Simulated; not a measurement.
## A relaxed cell of EuMg against its rivals

Atoms and cell were relaxed at zero pressure (8.7 % in volume from the start). The relaxed cell:

```yaml
crystal:
  lattice:
    - [4.00538, 0.00000, 4.00538]
    - [0.00000, 3.99866, 0.00000]
    - [4.00538, 0.00000, -4.00538]
  atoms:
    - { symbol: Mg, position: [0.00000, 0.50000, 0.50000] }
    - { symbol: Mg, position: [0.50000, 0.50000, 0.00000] }
    - { symbol: Eu, position: [0.00000, 0.00000, 0.00000] }
    - { symbol: Eu, position: [0.50000, 0.00000, 0.50000] }
```

Space group Pm-3m (No. 221); conventional cell a = 4.003 Å, b = 4.003 Å, c = 4.003 Å, α = 90.00°, β = 90.00°, γ = 90.00°.

Computed with plane-wave PAW DFT: PBE, 420 eV cutoff, 4×6×4 Γ-centred mesh, fermi-dirac occupations of width 0.100 eV. Spin: collinear; no U, no spin-orbit coupling. Moments: Eu3 up, Eu4 down.

**Question.** What is its formation energy?

**Answer.** -0.114 eV an atom at 0 K against the elements' lowest computed crystals and the free molecules of gases, with no empirical correction.

**Question.** Does it lie on the convex hull?

**Answer.** Among the phases that we computed and relaxed alike, the lowest mixture with other formulas is 25 % Eu + 75 % EuMg2 (shares of atoms). The cell lies 16 meV an atom below it, too near to call.

The start was: a known structure type with other elements put in, at an estimated volume. An invented cell need not be a known compound.

Caveats: differences under 20 meV an atom lie within the error of meshes and cutoff; the relaxation keeps the start's symmetry, so a distorted cell may lie lower.

Run time: the run behind this (4 atoms in its input) took 54 s of wall time on 2 threads of Arm Neoverse V2, with a peak memory of 0.53 GiB. Launch command: `dft run input.yaml --threads 2 --pin off --max-ram 4096MiB --backend cpu --events-out ev --progress --plain --runs-dir out`. The host was shared, and the program was a development build.
